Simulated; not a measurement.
Crystal: MgSe.

```
CELL_PARAMETERS angstrom
3.44798 0.00000 0.00000
0.00000 3.44798 0.00000
0.00000 0.00000 3.44798
ATOMIC_POSITIONS crystal
Mg 0.00000 0.00000 0.00000
Se 0.50000 0.50000 0.50000
```

The cell was built by a generator and needn't be a form met in nature.

```yaml
Program: an electronic-structure code
Task: single point
Functional: PBE
Potentials_or_basis: built-in PAW soft_1
Cutoff: "420 eV (not typed: the program's choice for these potentials)"
k_mesh: 8 × 8 × 8
Occupations: fermi-dirac, width 0.05 eV
Spin: no spin polarisation
```

On this cell: pressure 0.0 GPa; largest force zero by symmetry; band gap on the k mesh none (metal or under the smearing width).

The same run follows on a disturbed copy (atoms moved at random, drawn with an rms of 0.05 Å):

```
CELL_PARAMETERS angstrom
3.44798 0.00000 0.00000
0.00000 3.44798 0.00000
0.00000 0.00000 3.44798
ATOMIC_POSITIONS crystal
Mg 0.99747 0.00151 0.01901
Se 0.49335 0.50487 0.49074
```

**Question.** What does the disturbed cell give?

**Answer.** The energy (extrapolated to zero smearing) moves by -0.3 meV/atom; pressure 0.1 GPa; largest force 0.011 eV/Å; band gap on the k mesh none (metal or under the smearing width).

Forces on the atoms (eV/Å):
```
Mg   0.001 -0.001  0.011
Se  -0.001  0.001 -0.011
```

Cost: of two timed runs behind this (PBE single point; inputs of 2 atoms), the shorter took 0.95 s of wall time and the longer 9.5 s, on 2 threads of Arm Neoverse V1. Launch command: `dft run input.yaml --threads 2 --pin off --max-ram 5632MiB --backend cpu --events-out ev --progress --plain --runs-dir out`. The hosts were shared, and the program was a development build.
